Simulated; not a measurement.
Molecular dynamics on a 2×2×2 supercell (16 atoms) of GaBi (zincblende), relaxed with r2SCAN. Forces come from PBEsol: a Nosé-Hoover thermostat at fixed volume, 300 K, steps of 1.5 fs. Computed, non-magnetic; the trajectory is short and the cell small, so nothing here is a converged average. The structure comes from a prototype and may be hypothetical.

```yaml
crystal:
  lattice:
    - [0.0, 6.3578140653, 6.3578140653]
    - [6.3578140653, 0.0, 6.3578140653]
    - [6.3578140653, 6.3578140653, 0.0]
  atoms:
    - { symbol: Ga, position: [0.0, 0.0, 0.0] }
    - { symbol: Bi, position: [0.125, 0.125, 0.125] }
    - { symbol: Ga, position: [0.0, 0.0, 0.5] }
    - { symbol: Bi, position: [0.125, 0.125, 0.625] }
    - { symbol: Ga, position: [0.0, 0.5, 0.0] }
    - { symbol: Bi, position: [0.125, 0.625, 0.125] }
    - { symbol: Ga, position: [0.0, 0.5, 0.5] }
    - { symbol: Bi, position: [0.125, 0.625, 0.625] }
    - { symbol: Ga, position: [0.5, 0.0, 0.0] }
    - { symbol: Bi, position: [0.625, 0.125, 0.125] }
    - { symbol: Ga, position: [0.5, 0.0, 0.5] }
    - { symbol: Bi, position: [0.625, 0.125, 0.625] }
    - { symbol: Ga, position: [0.5, 0.5, 0.0] }
    - { symbol: Bi, position: [0.625, 0.625, 0.125] }
    - { symbol: Ga, position: [0.5, 0.5, 0.5] }
    - { symbol: Bi, position: [0.625, 0.625, 0.625] }
kpoints:
  mp_grid: { grid: [2, 2, 2] }
hamiltonian:
  xc: pbesol
scf:
  occupations: { method: fermi_dirac, width: 0.026 }
md:
  ensemble: nvt_nose_hoover
  temperature: 300
  timestep: 1.5
  n_steps: 40
  initial_velocities: maxwell_boltzmann
  seed: 8305
```

Run as `dft run input.yaml --threads 4 --pin off --max-ram 3686MiB --backend cpu --events-out ev --progress --plain --runs-dir out`. It took 4.3 min on 4 threads of Arm Neoverse V1 (shared host); peak host memory 2.2 GiB.

| step | t (fs) | T (K) | free energy F from step 0 (meV/atom) | kinetic energy (meV/atom) | largest force (eV/Å) |
| --- | --- | --- | --- | --- | --- |
| 0 | 0 | 300 | 0.0 | 36.4 | 0.00 |
| 1 | 1.5 | 300 | 0.0 | 36.3 | 0.06 |
| 2 | 3 | 298 | 0.2 | 36.2 | 0.12 |
| 3 | 4.5 | 296 | 0.4 | 35.9 | 0.17 |
| 4 | 6 | 294 | 0.8 | 35.6 | 0.23 |
| 5 | 7.5 | 290 | 1.2 | 35.1 | 0.29 |
| 6 | 9 | 286 | 1.7 | 34.6 | 0.35 |
| 7 | 10.5 | 281 | 2.4 | 34.0 | 0.40 |
| 8 | 12 | 275 | 3.1 | 33.3 | 0.46 |
| 9 | 13.5 | 269 | 3.8 | 32.5 | 0.51 |
| 10 | 15 | 262 | 4.7 | 31.7 | 0.56 |
| 11 | 16.5 | 254 | 5.6 | 30.8 | 0.61 |
| 12 | 18 | 247 | 6.5 | 29.9 | 0.66 |
| 13 | 19.5 | 238 | 7.5 | 28.9 | 0.71 |
| 14 | 21 | 230 | 8.6 | 27.9 | 0.76 |
| 15 | 22.5 | 221 | 9.6 | 26.8 | 0.80 |
| 16 | 24 | 212 | 10.7 | 25.7 | 0.85 |
| 17 | 25.5 | 204 | 11.8 | 24.7 | 0.89 |
| 18 | 27 | 195 | 12.9 | 23.6 | 0.92 |
| 19 | 28.5 | 186 | 14.0 | 22.5 | 0.96 |
| 20 | 30 | 177 | 15.1 | 21.5 | 0.99 |
| 21 | 31.5 | 169 | 16.1 | 20.5 | 1.02 |
| 22 | 33 | 161 | 17.1 | 19.5 | 1.05 |
| 23 | 34.5 | 153 | 18.1 | 18.6 | 1.08 |
| 24 | 36 | 146 | 19.0 | 17.7 | 1.10 |
| 25 | 37.5 | 139 | 19.9 | 16.9 | 1.12 |
| 26 | 39 | 133 | 20.7 | 16.1 | 1.14 |
| 27 | 40.5 | 127 | 21.4 | 15.4 | 1.15 |
| 28 | 42 | 122 | 22.1 | 14.8 | 1.16 |
| 29 | 43.5 | 118 | 22.7 | 14.3 | 1.17 |
| 30 | 45 | 114 | 23.2 | 13.8 | 1.18 |
| 31 | 46.5 | 111 | 23.6 | 13.4 | 1.19 |
| 32 | 48 | 108 | 24.0 | 13.1 | 1.19 |
| 33 | 49.5 | 107 | 24.2 | 12.9 | 1.19 |
| 34 | 51 | 106 | 24.4 | 12.8 | 1.18 |
| 35 | 52.5 | 106 | 24.5 | 12.8 | 1.18 |
| 36 | 54 | 106 | 24.5 | 12.9 | 1.17 |
| 37 | 55.5 | 107 | 24.4 | 13.0 | 1.15 |
| 38 | 57 | 109 | 24.3 | 13.3 | 1.14 |
| 39 | 58.5 | 112 | 24.0 | 13.6 | 1.12 |
| 40 | 60 | 115 | 23.7 | 14.0 | 1.10 |

The temperature starts at 300 K, is lowest at step 35 (106 K, 52.5 fs) and ends at 115 K. The thermostat hasn't had time to restore it. The atoms start on their lattice sites with kinetic energy alone, so much of it first passes into potential energy. By the last step the atoms have moved 0.11 Å in the root mean square, the drift of the whole cell taken out, 0.18 Å at most.

Positions (Å) and forces (eV/Å) at step 40:
```
Ga   0.075  -0.173  -0.019    -0.214   0.734   0.073
Bi   1.648   1.656   1.595    -0.405  -0.835  -0.163
Ga   3.029   3.165  -0.070     1.100   0.014   0.078
Bi   4.786   4.748   1.628    -0.297  -0.183  -0.510
Ga   3.126  -0.019   3.173     0.489   0.035  -0.055
Bi   4.754   1.619   4.786    -0.184  -0.627   0.528
Ga   6.272   3.178   3.262     0.127   0.160  -0.057
Bi   7.920   4.770   4.777    -0.347   0.456  -0.182
Ga   0.094   3.160   3.170    -0.580   0.193   0.035
Bi   1.680   4.719   4.734     0.012  -0.295   0.321
Ga   3.155   6.298   3.147     0.033   0.389  -0.205
Bi   4.752   7.910   4.701    -0.240   0.560  -0.099
Ga   3.161   3.128   6.505     0.261   0.164  -0.333
Bi   4.843   4.812   7.894    -0.277  -0.250   0.504
Ga   6.300   6.446   6.318     0.338  -0.121   0.064
Bi   7.837   7.995   8.013     0.183  -0.393  -0.001
```
